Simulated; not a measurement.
The elements of this relaxed trial crystal are hidden behind letters.

```
lattice vectors (Å)
   2.8567    0.0000    0.0000
   0.0000    2.8567    0.0000
   0.0000    0.0000    8.7002
fractional positions
X 0.5000 0.5000 0.7090
X 0.0000 0.0000 0.5000
X 0.5000 0.5000 0.2910
Z 0.0000 0.0000 0.0000
Q 0.0000 0.5000 0.6041
Q 0.5000 0.0000 0.8105
Q 0.5000 0.0000 0.3959
Q 0.0000 0.5000 0.1895
```

Theory: DFT PBE, scalar-relativistic, plane waves, PAW. Settings of the last relaxation (8-atom cell): 420 eV, 10×10×4 k points, Gaussian smearing of 0.02 eV, no spin polarisation.

```
Space group                                : P-4m2 (No. 115)
Conventional cell                          : a = 2.857 Å, c = 8.700 Å
Volume per atom                            : 8.87 Å³
Density                                    : 4.76 g/cm³
Formation energy                           : −2.147 eV/atom
Gap on the 10×10×4 mesh of the 8-atom cell : 1.80 eV
```

Energies are uncorrected and count from the elements' standard states at the same level.

Q: X is an s-block element of period 2, Z is a d-block element of period 5 and Q is a p-block element of period 2. Which elements are they?

A: X = Be, Z = Cd, Q = O, so the formula is Be3CdO4. Density times volume gives a mean mass of 4.76 × 8.87/1.6605 = 25.4 u per atom, and this set has 25.4 u. Be on a site of symmetry 2mm has 4 O at 1.68–1.69 Å; around Cd lie 4 O at 2.18 Å; O on its first site has 4 Be at 1.69 Å; 2 more sites not described. Other sets within the hints have nearly the same mass, so mass alone doesn't settle it; this one was computed.

Kohn–Sham gaps at this level usually fall short of measured ones. A later test with randomly moved atoms came back to the same energy, though modes that don't fit the test's cell weren't probed. Another cell of the same search, in Ama2, lies 51 meV/atom lower, so this cell isn't the stable form at this level.

Run times: 3 of the runs behind this (PBE cell relaxation; inputs of 8 to 16 atoms) took 9.9 to 95 s of wall time each, on one thread of Intel Xeon 6975P-C (Granite Rapids). Launch command: `dft run input.yaml --threads 1 --pin off --max-ram 2560MiB --backend cpu --events-out ev --progress --plain --runs-dir out`. The hosts were shared, and the program was a development build.
